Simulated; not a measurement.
These are results of DFT PBE, scalar-relativistic, plane waves, PAW, not measurements. Settings: cutoff 420 eV, Γ-centred meshes spaced at most about 0.3 Å⁻¹, and about 0.25 Å⁻¹ or finer for metals (2π included), Gaussian smearing. Spin is collinear in cells that carry moments; the others ran without spin or lost their moments.

These are static total energies at zero pressure.

Question: Order these relaxed structures of VMo₃S₈ by energy, lowest first, with the energy over the lowest of them.
A.
(parallel moments up to 0.8 μB)
```cif
data_structure
_symmetry_space_group_name_H-M 'P-6m2'
_symmetry_Int_Tables_number 187
_cell_length_a 3.1847
_cell_length_b 3.1847
_cell_length_c 28.9259
_cell_angle_alpha 90.000
_cell_angle_beta 90.000
_cell_angle_gamma 120.000
_cell_volume 254.07
loop_
_atom_site_label
_atom_site_type_symbol
_atom_site_symmetry_multiplicity
_atom_site_Wyckoff_symbol
_atom_site_fract_x
_atom_site_fract_y
_atom_site_fract_z
_atom_site_occupancy
V1 V 1 a 0.00000 0.00000 0.00000 1
Mo1 Mo 1 b 0.00000 0.00000 0.50000 1
Mo2 Mo 2 g 0.00000 0.00000 0.24485 1
S1 S 2 h 0.33333 0.66667 0.05142 1
S2 S 2 h 0.33333 0.66667 0.55401 1
S3 S 2 i 0.66667 0.33333 0.19084 1
S4 S 2 i 0.66667 0.33333 0.70114 1
```

B.
(no moments)
```cif
data_structure
_symmetry_space_group_name_H-M 'R-3m:H'
_symmetry_Int_Tables_number 166
_cell_length_a 6.3764
_cell_length_b 6.3764
_cell_length_c 22.4914
_cell_angle_alpha 90.000
_cell_angle_beta 90.000
_cell_angle_gamma 120.000
_cell_volume 791.96
loop_
_atom_site_label
_atom_site_type_symbol
_atom_site_symmetry_multiplicity
_atom_site_Wyckoff_symbol
_atom_site_fract_x
_atom_site_fract_y
_atom_site_fract_z
_atom_site_occupancy
V1 V 3 b 0.33333 0.66667 0.16667 1
Mo1 Mo 9 d 0.33333 0.16667 0.16667 1
S1 S 18 h 0.49589 0.50411 0.09797 1
S2 S 6 c 0.00000 0.00000 0.09640 1
```

C.
(no moments)
```cif
data_structure
_symmetry_space_group_name_H-M 'P-3m1'
_symmetry_Int_Tables_number 164
_cell_length_a 3.1901
_cell_length_b 3.1901
_cell_length_c 27.2541
_cell_angle_alpha 90.000
_cell_angle_beta 90.000
_cell_angle_gamma 120.000
_cell_volume 240.20
loop_
_atom_site_label
_atom_site_type_symbol
_atom_site_symmetry_multiplicity
_atom_site_Wyckoff_symbol
_atom_site_fract_x
_atom_site_fract_y
_atom_site_fract_z
_atom_site_occupancy
V1 V 1 a 0.00000 0.00000 0.00000 1
Mo1 Mo 2 c 0.00000 0.00000 0.24895 1
Mo2 Mo 1 b 0.00000 0.00000 0.50000 1
S1 S 2 d 0.66667 0.33333 0.19080 1
S2 S 2 d 0.66667 0.33333 0.44182 1
S3 S 2 d 0.66667 0.33333 0.69287 1
S4 S 2 d 0.66667 0.33333 0.94627 1
```

Answer: A (0 meV/atom), B (202 meV/atom), C (214 meV/atom). Forms: A P-6m2; B R-3m; C P-3m1. Counting S atoms around Mo and V (those within 1.25 times the shortest such distance or 1.15 times the sum of covalent radii, 1.27 where that leaves under three): A has V 6, Mo 6; B has V 6, Mo 6; C has V 6, Mo 6. All come from invented guesses. Shaken at random and relaxed again, C came back.

The k mesh leaves some 4 meV/atom of noise in the energy of each metallic cell. No dispersion correction is applied, so the spacing and binding between layers, chains or molecules are poorly described (P-6m2, R-3m, P-3m1), and this can change margins and order among such cells. In R-3m an odd number of electrons in the primitive cell allows no gap without spin; a larger cell or a magnetic state could open one. No Hubbard U is applied to the 3d shell of V. Another magnetic order may lie lower. Cells without such a test can be saddle points. Some structure types and database cells were kept out of the candidates from the start, so a known form may be missing.
